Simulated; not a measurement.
CsCl in the wurtzite structure (no longer in that coordination) (r2SCAN geometry), in the program:

```xyz
4
Lattice="5.9388 0.0000 0.0000 -2.9694 5.1431 0.0000 0.0000 0.0000 6.9544" Properties=species:S:1:pos:R:3 pbc="T T T"
Cs    0.0000    3.4288   -0.4347
Cs    2.9694    1.7144    3.0425
Cl    0.0000    3.4288    3.0426
Cl    2.9694    1.7144    6.5198
```

G0W0@PBE with 1164 empty bands, a screening cutoff of 180 eV and a 6×6×2 mesh (PAW, contour deformation) gives 7.180 eV over the mesh points, from a PBE gap of 4.488 eV; it sums over 1180 bands with 1167 plane waves in the screening and a wave cutoff of 420 eV. No extrapolation in bands, cutoff or mesh was made for G0W0. These are computed values for a spin-unpolarised cell that may be hypothetical; none is a measurement.

Q: Estimate the gap with empty bands 2259, screening cutoff 260 eV.

A: 7.266 eV (+0.086 eV), from a Kohn-Sham gap of 4.488 eV.

Q: Estimate the gap with starting point r2SCAN.

A: 7.503 eV (+0.323 eV), from a Kohn-Sham gap of 5.085 eV.

Spin-orbit coupling is left out.

Time and hardware: 3 timed runs behind this (inputs of 4 atoms) needed 1.8 to 8.8 min of wall time each, on one NVIDIA H100 GPU, with 2 threads of AMD EPYC 7R13 (Zen 3). The hosts were shared with other jobs. The program was a development build.
